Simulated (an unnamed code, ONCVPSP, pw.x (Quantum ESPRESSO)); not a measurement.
## Ir (Z = 77): does the ONCV potential hold in the solid?

```
Element                 : iridium
Generator               : ONCVPSP 4.0.1.1 (patched build)
Type                    : optimised norm-conserving Vanderbilt (ONCV)
Functional              : PBE
Relativity              : scalar-relativistic
Frozen core             : [Kr] 4d10 4f14
Valence charge          : 17
Reference configuration : 5s2 5p6 5d7 6s2
Partial waves           : 5s+6s: rc 1.40 bohr, ncon 3, nbas 7, qcut 9.3 1/bohr, 2 projectors; 5p: rc 1.65 bohr, ncon 4, nbas 8, qcut 10.4 1/bohr, 2 projectors, debl 1.8 Ha; 5d: rc 1.40 bohr, ncon 3, nbas 8, qcut 11.8 1/bohr, local
Local potential         : the d channel
Core correction         : polynomial model core, fcfact 0.5
```

In the p channel the program set the typed energies aside and used -2.010, 0.250 Ha.

Atomic tests: cutoffs needed: 31 Ha and 41 Ha (the cutoffs (Ha) at which the residual kinetic energy of the hardest occupied pseudo-wave falls to 1 and 0.1 mHa per electron); ghost test: no bound ghost flagged; no localised positive-energy state flagged; largest excitation error: -224 meV (all-electron minus pseudo) for 5s1 5p6 5d7 6s2, out of 4 test configurations.

Crystal test: sc Ir in pw.x 7.5, no spin, 13³ k-points, Fermi–Dirac smearing 0.01 Ry, cutoffs 95/380 Ry. The reference is all-electron LAPW (unnamed code) with the same functional, mesh and smearing; V0 and B0 come from Birch–Murnaghan fits to the pressures at five volumes. Errors are pseudo minus all-electron; Δ is the rms difference of the E(V) curves that follow from these fits, minima aligned, over ±6 % about the mean V0. Mesh and smearing are coarse, so the numbers serve the comparison and aren't converged zero-temperature values; the lattice is a test structure that the element need not adopt.

All-electron: a0 = 2.573 Å (V0 = 17.04 Å³/atom), B0 = 242.7 GPa.

Q: How far does the potential miss the all-electron equation of state?

A: mean pressure error (GPa): -1.59; a0 (Å): 2.568; a0 error (%): -0.21; B0 error (%): +0.3; Δ (meV/atom): 5.8.

| V (Å³/atom) | P all-electron (GPa) | P pseudo (GPa) |
| --- | --- | --- |
| 16.105 | 15.75 | 13.75 |
| 16.529 | 7.96 | 6.20 |
| 16.953 | 1.24 | -0.26 |
| 17.377 | -4.54 | -5.96 |
| 17.801 | -9.51 | -10.78 |

Q: At the middle volume, how do free energy and pressure move when the wave cutoff is lowered (ecutrho kept at four times it)?

A:

| cutoff (Ry) | shift of F (meV/atom) | shift of P (GPa) |
| --- | --- | --- |
| 43 | +3473.1 | -109.59 |
| 57 | +573.3 | -26.74 |
| 76 | +14.7 | -2.18 |

The run at the middle volume (84 k-points, 8 iterations) took about 16 s on one core of a shared host (Intel(R) Xeon(R) Platinum 8488C, 96 threads, 372 GiB, load 25).
